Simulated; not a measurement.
The computed numbers are results of PBEsol, scalar-relativistic (no spin polarisation) in a plane-wave PAW code at 420 eV, Γ-centred 8×8×8 mesh, 0.05 eV Gaussian smearing; PAW files: the program's generated set soft_2.

A compound XSi has these computed properties.

```yaml
Space_group: Cmcm (No. 63)
Conventional_cell: a = 4.500 Å, b = 11.165 Å, c = 3.939 Å, α = 90.00°, β = 90.00°, γ = 90.00°
Volume: 24.74 Å³/atom
Band_gap: zero (metallic)
Density_of_states_at_the_Fermi_level: 0.72 states/(eV·atom)
f_electrons_orthogonalised_atomic_orbitals: X 0.17
Formation_energy_from_the_elements_0_K_uncorrected: -0.77 eV/atom
Bulk_modulus_Birch–Murnaghan: 68 GPa
```

Sites: X on 4c, Si on 4c.

Q: Which element is X?
A. Ce
B. Cs
C. La
D. Pr

A: C. X is La, so the compound is LaSi.

This is a trial structure; measured cells of the compound in the Crystallography Open Database are in space group Pnma.

Scalar-relativistic only: spin–orbit splittings of the heavy atoms' levels are missing.

Wall-clock times with 4 atoms in the input, where recorded: PBEsol single point, 28 s; PBEsol fixed-volume relaxation (4 runs), 29 to 33 s each. They ran on 4 threads (processor not recorded). The times give a sense of scale, and aren't a controlled comparison. The program was a development build.
